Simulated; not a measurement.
# YSb (zincblende) under strain

YSb in the zincblende structure, relaxed with r2SCAN. Space group F-43m (No. 216), cubic; a = 6.937 Å in the conventional setting, 41.72 Å³ an atom. Y has 4 Sb at 3.00 Å; Sb has 4 Y at 3.00 Å.

The axes x, y and z are those of this cell:
```yaml
crystal:
  lattice:
    - [0.00000, 3.46826, 3.46826]
    - [3.46826, 0.00000, 3.46826]
    - [3.46826, 3.46826, 0.00000]
  atoms:
    - { symbol: Y, position: [0.00000, 0.00000, 0.00000] }
    - { symbol: Sb, position: [0.25000, 0.25000, 0.25000] }
```

Unstrained: PBE gives a direct gap of 1.458 eV at X. With r2SCAN the gap is 1.752 eV and direct, at X. With HSE06 the gap is 2.101 eV and direct, at X. Meshes: PBE 6×6×6, r2SCAN 6×6×6, HSE06 4×4×4. Strains are changes of length per length. After each strain the atoms were relaxed again with r2SCAN within the symmetry that the strain leaves, so tilts or polar shifts that break it weren't tested; points keep the names that they have in the unstrained zone. The calculation is spin-unpolarised, and the structure need not be a phase that has been made.

Changes of the least gap in eV (an overlap counts as a negative gap):
```
                                                                    strain  volume change (%)  space group     PBE  r2SCAN   HSE06  energy rise, r2SCAN (meV/atom)
             epitaxial +2.17 % in the xy plane, free normal strain -4.16 %                0.0        I-4m2  -0.155  -0.158  -0.170                             1.3
                                         isotropic +4.51 % on every length              +14.1        F-43m  +0.099  +0.089  +0.102                            85.1
epitaxial -5.15 % in the plane normal to [111], free normal strain +6.20 %               -4.5          R3m  -0.269  -0.280  -0.318                            27.6
```

Epitaxial +2.17 % in the xy plane, free normal strain -4.16 %. HSE06: the gap goes from 2.101 to 1.931 eV (-0.170 eV). Stress change with r2SCAN, compression positive: xx -0.19, yy -0.19, zz -0.01 GPa.

Isotropic +4.51 % on every length. HSE06: the gap goes from 2.101 to 2.203 eV (+0.102 eV). Stress change with r2SCAN, compression positive: xx -4.14, yy -4.14, zz -4.14 GPa. For HSE06, dE_g/d ln V = 0.8 eV over this step.

Epitaxial -5.15 % in the plane normal to [111], free normal strain +6.20 %. HSE06: the gap goes from 2.101 to 1.783 eV (-0.318 eV). Stress change with r2SCAN, compression positive: xx +1.43, yy +1.43, zz +1.43, xy -0.71, xz -0.71, yz -0.71 GPa.

No spin-orbit coupling is included; it can move band edges with weight on the heavy atoms by tenths of an eV.

The meshes of the hybrids are coarse, so their gaps aren't converged to the digits shown.

Wall time of the runs with 2 atoms in the input: PBE single point (4 runs), 1.2 to 1.9 s each; r2SCAN single point (4 runs), 2.6 to 4.6 s each; HSE06 single point (4 runs), 25 to 39 s each. They ran on 2 to 4 threads of Intel Xeon Platinum 8488C (Sapphire Rapids), where recorded. Launch command of the longest: `dft run input.yaml --threads 2 --pin off --max-ram 2211MiB --backend cpu --events-out ev --progress --plain --runs-dir out`. This isn't a like-for-like benchmark. Some hosts were shared, so the times are rough. The program was a development build.
